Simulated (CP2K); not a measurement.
Crystal: TiO.

```
CELL_PARAMETERS angstrom
3.49211 0.00000 0.00000
1.74605 3.02425 0.00000
1.74605 1.00808 2.85129
ATOMIC_POSITIONS crystal
Ti 0.00000 0.00000 0.00000
O 0.25000 0.25000 0.25000
```

The cell comes from a database or a generator and needn't be the stable form of this composition.

Base run:

* Program: CP2K 2026.2
* Functional: RPBE
* Potentials or basis: POTENTIAL_UZH Ti GTH-PBE-q12, O GTH-PBE-q6; TZVP-MOLOPT-PBE-GTH basis
* Density cutoff: 11565 eV
* k mesh: 9 × 9 × 9
* Occupations: fermi-dirac, width 0.05 eV
* Spin: no spin polarisation

Its results: band gap on the k mesh none (metal or under the smearing width); pressure -18.2 GPa.

After a change of settings the same cell gave: band gap on the k mesh none (metal or under the smearing width); pressure -21.2 GPa. Which change was it?
A. functional from RPBE to PBEsol
B. functional from RPBE to WC
C. functional from RPBE to LDA
D. functional from RPBE to PBE

D.

PBE binds more tightly than RPBE, so the same cell stands under less pressure.

Caveats: the basis of atomic orbitals isn't converged, which shifts pressures, moduli and gaps; semilocal functionals often make such compounds metallic where correlation or magnetic order opens a gap, which also shifts bond lengths; the potentials were made for another functional, which shifts forces and pressure (some runs).

Not every run made on this cell is shown here.

Timing: 6 timed runs behind this (inputs of 2 atoms) needed 51 s to 2.9 min of wall time each (median 55 s), on one thread of Arm Neoverse V1. Among them: LDA band structure, 51 s; PBEsol band structure, 54 s; WC band structure, 54 s; PBE band structure, 56 s; RPBE band structure, 60 s. The times give a sense of scale, and aren't a controlled comparison. The hosts were shared, so the times are rough.
